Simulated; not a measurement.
Level of theory: DFT PBE, scalar-relativistic, plane waves, PAW. Cutoff 420 eV, Γ-centred meshes of about 0.25 Å⁻¹ or finer for metals and 0.3 Å⁻¹ for insulators (2π included), Gaussian smearing. No spin polarisation.

These are static total energies at zero pressure.

Compare these two cells of Hg₂SbI, each relaxed at this level.

A.

```xyz
8
Lattice="-3.1659 3.1659 6.2138 3.1659 -3.1659 6.2138 3.1659 3.1659 -6.2138" Properties=species:S:1:pos:R:3 pbc="T T T"
Hg    0.0000    0.0000    9.1720
Hg    0.0000    0.0000    3.2555
Hg    3.1659    0.0000    0.1486
Hg    3.1659    0.0000    6.0652
Sb    0.0000    0.0000    6.2138
Sb    3.1659    0.0000    3.1069
I     0.0000    0.0000    0.0000
I     0.0000    3.1659    3.1069
```

B.

```xyz
4
Lattice="5.4437 0.0000 0.0000 -2.7218 4.7144 0.0000 0.0000 0.0000 6.1647" Properties=species:S:1:pos:R:3 pbc="T T T"
Hg    0.0000    3.1429    0.0000
Hg    2.7218    1.5715    0.0000
Sb    0.0000    0.0000    0.0000
I     0.0000    0.0000    3.0823
```

Question: Which would you expect to be lower, and how large is the difference?

Answer: B is lower, by 27 meV/atom. A has Sb and I ordered on rock salt sites, space group I4_1/amd (No. 141), 31.1 Å³/atom and no gap on its mesh; B has space group P6/mmm (No. 191), 39.6 Å³/atom and no gap. Counting I or Sb atoms around Hg (for each partner element, those within 1.25 times its shortest distance or 1.15 times the sum of covalent radii, where it is the nearest in units of that sum or under 1.3), A has Hg 6 and B has Hg 3. The lower one is the more open, so pressure narrows the difference. In A, Hg has 1 Sb at 2.96 Å, 2 Sb at 3.17 Å and 3 I at 3.17–3.26 Å; around Sb lie 2 Hg at 2.96 Å and 4 Hg at 3.17 Å; around I lie 6 Hg at 3.17–3.26 Å. In B, Hg has 3 Sb at 3.14 Å and 3 Hg at 3.14 Å; around Sb lie 2 I at 3.08 Å and 6 Hg at 3.14 Å; around I lie 2 Sb at 3.08 Å. Both come from trial cells of a structure search, whose lowest cell (R3m, 40.2 Å³/atom) lies 110 meV/atom below the lower of the two.

For metals, differences of a few meV/atom aren't resolved. These runs have no spin–orbit coupling, which can matter for Hg, I and Sb. Cells relaxed within their symmetry can be saddle points. Some types were kept out of the candidates beforehand, so the set may lack a known form.

Run times: 3 of the runs behind this (PBE cell relaxation; inputs of 4 to 8 atoms) needed 81 s to 9.7 min of wall time each, on one thread of Arm Neoverse V2. Launch command: `dft run input.yaml --threads 1 --pin off --max-ram 2560MiB --backend cpu --events-out ev --progress --plain --runs-dir out`. The hosts were shared with other jobs. The program was a development build.
